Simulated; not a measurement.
Level: PBE, no spin polarisation; 420 eV; 5×5×5 Γ-centred mesh; fermi-dirac occupations (width 0.0107 eV); the program, fixed geometry.

Computed maps in the lattice plane spanned by a (left to right, 6.30 Å, 19 points from zero) and b (bottom to top, 6.30 Å, 19 points from zero), 60° apart, at height 0.241 along c. The fields are smooth PAW ones with compensation charges, not the true ones near nuclei.

Valence density. Digits on a logarithmic scale: 0 up to 0.03 e/Å³, each further digit a factor of 1.6, 9 from 1.3 e/Å³ up:
```
3344332357653332223
5533332223444433234
9974322222334444347
9997322112234444447
9999521111234444445
7999731111223444444
3699631111123344433
2245421001235543333
2212110001248995332
2111100000149999522
2111100000138999942
2211100000014999952
2221111100011489853
3322223321001135543
4433346753111112333
4443359997311112234
4444349999621111234
4444436999942111223
3444434799953222223
```

ELF. Ten even steps from '0' (0.02) to '9' (0.65):
```
0168961036400464100
2002774100002786101
9950154311136998205
8587013333479999506
9339401333579999812
5968700233235899950
0599600231000148982
1012100130001101576
4100000230028981035
3321012341029769202
2333333453008726800
1333212344102976920
2443000013300289810
4763000000230001101
7984016740013100014
9997019897002333358
9999209638600333579
9999604836910233358
6899830698910343223
```

Problem. The cell is Na3Bi. Which atoms lie within 0.2 Å of this plane, and where (fractions of a and b)?

Solution. Na at (0.42, 0.08), Na at (0.74, 0.42), Na at (0.08, 0.74). The whole cell:
```xyz
8
Lattice="3.1486 5.4535 0.0000 -3.1486 5.4535 0.0000 0.0000 -3.6357 5.7861" Properties=species:S:1:pos:R:3 pbc="T T T"
Bi    0.0000    0.0000    2.8936
Bi    0.0000    7.2714    2.8925
Na    1.0815    1.8515    1.3973
Na    1.0044    5.4644    1.3973
Na   -2.0859    3.5911    1.3973
Na   -1.0815    5.4199    4.3888
Na   -1.0044    1.8069    4.3888
Na    2.0859    3.6802    4.3888
```

Origin: a known structure type with other elements, at an estimated volume, so it need not be a known compound. Caveats: atoms or cell far from equilibrium.

The run behind this (8 atoms in its input) took 1.8 min on one thread (processor not recorded). The program was a development build.
